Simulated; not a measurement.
Sr started on a Sn site in cubic perovskite SrSnO3, 40 atoms, charge 0

The calculation used DFT, PBEsol, PAW, plane waves.

Command:

```sh
dft run in.yaml --threads 8 --pin off --max-ram 118750MiB --runs-dir r --events-out ev --progress --plain --backend cuda --devices 0,
```

The input less its lattice and atoms:

```yaml
crystal:
  symmetry: { detect: false }
kpoints:
  mp_grid: { grid: [1, 1, 1], shift: [0.25, 0.25, 0.25] }
hamiltonian:
  xc: pbesol
scf:
  occupations: { method: fermi_dirac, width: 0.01 }
relax:
  f_tol: 0.03
  max_steps: 80
  escape_saddle: false
  adjacent_minimum: "off"
output:
  forces: true
  eigenvalues: true
  populations: true
```

Start:

```
Sr Sn O
1.0
     8.11670    0.00000    0.00000
     0.00000    8.11670    0.00000
     0.00000    0.00000    8.11670
Sr Sn O
9 7 24
Direct
  0.00365 0.00035 0.00236
  0.00328 0.99971 0.50078
  0.00337 0.49699 0.00035
  0.00259 0.49954 0.49952
  0.50679 0.99875 0.99659
  0.49852 0.00186 0.49705
  0.50167 0.49931 0.99839
  0.50088 0.50486 0.50132
  0.25160 0.25019 0.24942
  0.25323 0.25175 0.74861
  0.24972 0.74572 0.24821
  0.24968 0.74960 0.74775
  0.75060 0.25082 0.24887
  0.75084 0.24798 0.75494
  0.75198 0.75161 0.24705
  0.75103 0.75084 0.74766
  0.24861 0.24905 0.99696
  0.25234 0.24699 0.50077
  0.24925 0.74983 0.00126
  0.24787 0.74948 0.50070
  0.75325 0.25090 0.99998
  0.75694 0.25069 0.49803
  0.75093 0.75015 0.00057
  0.75096 0.74914 0.49898
  0.00167 0.25046 0.25304
  0.00141 0.24913 0.75482
  0.99579 0.75401 0.25093
  0.00119 0.74647 0.74653
  0.50182 0.25396 0.24813
  0.49765 0.24956 0.75194
  0.50231 0.75247 0.24777
  0.49851 0.74951 0.74784
  0.24930 0.99941 0.25293
  0.24757 0.00304 0.75113
  0.25500 0.50136 0.24893
  0.24901 0.50111 0.74668
  0.75042 0.99936 0.24671
  0.75319 0.99882 0.75224
  0.75199 0.49986 0.25116
  0.74717 0.49806 0.74977
```

Steps:

| step | energy less the first (eV) | largest force component (eV/Å) |
| --- | --- | --- |
| start | 0.000 | 4.122 |
| 1 | -1.444 | 1.151 |
| 2 | -1.933 | 0.677 |
| 3 | -2.525 | 0.839 |
| 4 | -3.681 | 0.512 |
| 5 | -4.276 | 0.381 |
| 6 | -4.638 | 0.149 |
| 7 | -4.901 | 0.213 |
| 8 | -5.050 | 0.272 |
| 9 | -5.130 | 0.049 |
| 10 | -5.130 | 0.049 |
| 11 | -5.131 | 0.041 |
| 12 | -5.132 | 0.008 |

A structure on the way, about -1.93 eV from the start:

```xyz
40
Lattice="8.1167 0.0000 0.0000 0.0000 8.1167 0.0000 0.0000 0.0000 8.1167" Properties=species:S:1:pos:R:3 pbc="T T T"
Sr    8.0758    8.1102    8.1020
Sr    0.0236    8.0970    4.0595
Sr    8.1026    4.0333    0.0055
Sr    0.0393    4.0634    4.0491
Sr    4.0654    8.0841    8.0594
Sr    4.1075    8.0778    4.0534
Sr    4.0800    4.0392    8.0992
Sr    4.0467    4.0693    4.0392
Sr    2.0376    2.0204    2.0155
Sn    2.0426    2.0287    6.0872
Sn    2.0266    6.1133    2.0336
Sn    2.0399    6.0979    6.0996
Sn    6.0983    2.0207    2.0073
Sn    6.0940    2.0214    6.0693
Sn    6.0912    6.0882    2.0255
Sn    6.0979    6.0733    6.0807
O     1.9019    2.0587    7.9583
O     2.1123    1.9011    4.2035
O     2.0156    6.1739    8.0922
O     2.0810    6.1280    4.1004
O     6.2839    2.1412    8.0713
O     5.9709    1.9864    4.0798
O     6.1135    6.0034    8.0996
O     6.0495    6.1102    4.0578
O     7.9696    2.0287    2.1516
O     8.0926    2.1262    5.9908
O     8.0940    6.1511    2.0844
O     8.1143    5.9949    6.0592
O     4.2218    1.9908    1.8633
O     4.1031    1.9479    6.2160
O     4.0896    6.1553    1.9829
O     4.0817    6.1549    6.1064
O     2.0452    7.9859    2.0474
O     1.9593    8.0872    6.2308
O     2.0421    4.2270    2.0359
O     2.1252    4.0958    6.0473
O     6.0994    8.0817    1.9870
O     6.1941    8.0953    6.1312
O     6.0621    4.0978    2.0849
O     6.0296    4.0614    6.0079
```

End:

```
Sr Sn O
1.0
     8.11670    0.00000    0.00000
     0.00000    8.11670    0.00000
     0.00000    0.00000    8.11670
Sr Sn O
9 7 24
Direct
  0.99858 0.02258 0.00907
  0.99828 0.00715 0.52328
  0.99911 0.52099 0.02084
  0.99877 0.52375 0.51956
  0.50340 0.97640 0.97978
  0.50308 0.97912 0.47851
  0.50395 0.49297 0.97605
  0.50362 0.47765 0.49026
  0.25110 0.25010 0.24969
  0.25111 0.25007 0.74967
  0.25108 0.75010 0.24964
  0.25111 0.75005 0.74966
  0.75106 0.25007 0.24968
  0.75108 0.25007 0.74966
  0.75110 0.75009 0.24966
  0.75110 0.75006 0.74967
  0.19570 0.29879 0.97826
  0.30635 0.20117 0.52108
  0.28472 0.70261 0.99681
  0.21748 0.79747 0.50251
  0.79902 0.28262 0.99588
  0.70310 0.21753 0.50347
  0.71293 0.71723 0.99921
  0.78932 0.78289 0.50012
  0.97923 0.17879 0.28106
  0.99845 0.27148 0.69256
  0.99720 0.79051 0.20473
  0.99979 0.70906 0.77650
  0.52291 0.32144 0.21834
  0.50372 0.22862 0.80683
  0.50498 0.70967 0.29455
  0.50243 0.79104 0.72281
  0.30927 0.97925 0.20603
  0.21859 0.99618 0.79959
  0.19284 0.52096 0.29324
  0.28365 0.50392 0.69978
  0.69763 0.99791 0.21773
  0.78780 0.99930 0.78351
  0.80452 0.50224 0.28159
  0.71440 0.50083 0.71582
```

Self-consistency was reached.

Time: 11 s of wall time on one NVIDIA GB300 with 8 processor threads, on a host shared with other runs; peak host memory 1.9 GiB.

(1) How much energy did the relaxation gain, and which atom moved most?

The run had no spin, and a state with a moment may lie lower. The one k point has no symmetry partners, which can distort the end along one axis.

Answers

(1) 5.13 eV in 12 steps, from a start with small random displacements (the gain also holds any tilting of the ideal host); atom 25 (O) moved 0.65 Å, the median atom 0.40 Å (drift of the whole cell removed).
